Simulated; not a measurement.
Crystal: CuF2.

```xyz
3
Lattice="2.9367 0.0000 0.0000 -1.4683 2.5432 0.0000 0.0000 0.0000 4.7375" Properties=species:S:1:pos:R:3 pbc="T T T"
Cu    0.0000    0.0000    0.0000
F     0.0000    1.6955    1.1938
F     1.4683    0.8477    3.5436
```

The cell comes from a database or a generator and needn't be the stable form of this composition.

Base run:

| Quantity | Value |
| --- | --- |
| Program | unnamed code |
| Functional | PBEsol |
| Potentials or basis | built-in PAW |
| Cutoff | 420 eV (not typed: the program's choice for these potentials) |
| k mesh | 7 × 7 × 4 |
| Occupations | gaussian, width 0.05 eV |
| Spin | no spin polarisation |
| Hubbard terms | Cu d U = 4 eV |

Its results: band gap on the k mesh none (metal or under the smearing width); pressure -3.3 GPa; largest force 1.007 eV/Å.

The run is repeated on the same cell with these changes: spin from no spin polarisation to non-collinear spin, random start, spin-orbit coupling; potential files from those of the base run to others of the same set. What comes out?

Band gap on the k mesh 1.70 eV, indirect (least direct gap 1.82 eV); pressure -4.1 GPa; largest force 1.269 eV/Å.

Caveats: the PAW data sets come from PBE, with cores solved anew for the run's functional, which leaves a small shift of forces and pressure; an odd number of electrons without spin polarisation forces a metal (some runs); a magnetic or distorted state may lie lower (some runs); U without spin polarisation on a metal has little footing (some runs); moments are unreliable in this version under spin-orbit coupling with a hybrid or U, so they aren't listed (some runs); the magnetic or orbital state may not be the lowest (some runs); odd divisions of the mesh miss points on the zone boundary, where band edges often lie, so the gap on the mesh can be too wide (some runs).

A k mesh can miss the band edges.

Wall-clock times with 3 atoms in the input: PBEsol+U single point, 2.6 s; PBEsol+U single point with spin-orbit coupling, 5.7 min. They ran on 2 threads of Arm Neoverse V1. Launch command: `dft run input.yaml --threads 2 --pin off --max-ram 5632MiB --backend cpu --events-out ev --progress --plain --runs-dir out`. The times give a sense of scale, and aren't a controlled comparison. The hosts were shared, and the program was a development build.
